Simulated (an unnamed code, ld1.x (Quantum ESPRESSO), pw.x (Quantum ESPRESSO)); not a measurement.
## Equation-of-state test of one TM potential (Cl)

ld1.x (Quantum ESPRESSO) 7.5 input, shortened:

```
&input
   title='Cl', zed=17., rel=1, dft='PBE', iswitch=3,
   config='[Ne] 3s1.75 3p5.25 3d-2'
 /
 &inputp
   pseudotype=2, tm=.true., lloc=-1, rcloc=1.35,
   nlcc=.false.
 /
3
3S  1  0   1.75   0.00  1.25  1.25  0.0
3P  2  1   5.25   0.00  1.55  1.55  0.0
3D  3  2  -2.00   0.10  1.55  1.55  0.0
 &test
   configts(1)='3s1.75 3p5.25'
 /
```

Atomic tests: cutoffs needed: 45 Ry and 70 Ry (the cutoffs (Ry, on a coarse ladder) from which the occupation-weighted sum of valence levels, in a spherical-Bessel basis at the reference potential, stays within 10 and 1 mRy of its value at 400 Ry); ghost test: no extra level below or beside the all-electron valence levels (s, p, d, f tested) (spherical-Bessel basis up to 400 Ry, 20 bohr box); largest excitation error: +227 meV (all-electron minus pseudo) for 3s2 3p1, out of 7 test configurations.

Crystal test: sc Cl in pw.x 7.5, no spin, 11³ k-points, Fermi–Dirac smearing 0.01 Ry, cutoffs 85/340 Ry. The reference is all-electron LAPW (unnamed code) with the same functional, mesh and smearing; V0 and B0 come from Birch–Murnaghan fits to the pressures at five volumes. Errors are pseudo minus all-electron; Δ is the rms difference of the E(V) curves that follow from these fits, minima aligned, over ±6 % about the mean V0. Mesh and smearing are coarse, so the numbers serve the comparison and aren't converged zero-temperature values; the lattice is a test structure that the element need not adopt.

```
V (Å³/atom)  P all-electron (GPa)  P pseudo (GPa)
     22.600                  1.79            1.60
     23.194                  0.79            0.62
     23.789                 -0.05           -0.21
     24.384                 -0.77           -0.92
     24.978                 -1.38           -1.52
```

All-electron: a0 = 2.874 Å (V0 = 23.75 Å³/atom), B0 = 31.4 GPa.

Pseudopotential: mean pressure error (GPa): -0.16; a0 (Å): 2.869; a0 error (%): -0.17; B0 error (%): +1.2; Δ (meV/atom): 0.9.

Problem. At the middle volume, how do free energy and pressure move when the wave cutoff is lowered (ecutrho kept at four times it)?

Solution.

```
cutoff (Ry)  shift of F (meV/atom)  shift of P (GPa)
         38                 +173.8             -0.60
         51                  +95.5             -1.50
         68                  +14.1             -0.66
```

The run at the middle volume (56 k-points, 6 iterations) took about 5.8 s on one core of a shared host (Intel(R) Xeon(R) 6975P-C, 192 threads, 1512 GiB, load 52).
